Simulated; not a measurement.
Input and command of a plane-wave DFT calculation:

```yaml
crystal:
  lattice:
    - [4.0723517441, 0.0, 0.0]
    - [-2.036175872, 3.5267600636, 0.0]
    - [0.0, 0.0, 4.2979446736]
  atoms:
    - { symbol: Ge, position: [0.0, 0.0, 0.0] }
    - { symbol: Mo, position: [0.0, 0.0, 0.5] }
    - { symbol: Mo, position: [0.3333333333, 0.6666666667, 0.0] }
    - { symbol: Mo, position: [0.6666666667, 0.3333333333, 0.0] }
basis:
  ecutwfc: 420
kpoints:
  mp_grid: { grid: [6, 6, 4] }
hamiltonian:
  xc: pbe
scf:
  occupations: { method: gaussian, width: 0.1 }
  lower_state_search: "off"
output:
  forces: true
  stress: true
  eigenvalues: true
```

```bash
dft run input.yaml --threads 1 --pin off --max-ram 2560MiB --backend cpu --events-out ev --progress --plain --runs-dir out
```

Processor: Arm Neoverse V2, 1 thread, on a host shared with other jobs.

Question: Estimate time, memory and problem size.

Answer: About 2 s on 1 thread of Arm Neoverse V2, with other jobs on the host, peak memory 0.34 GiB. It solves 34 bands at 21 k points (the mesh reduced by the symmetry that the task leaves, which can be less than the crystal's) with about 1203 plane waves, in 8 SCF iterations.
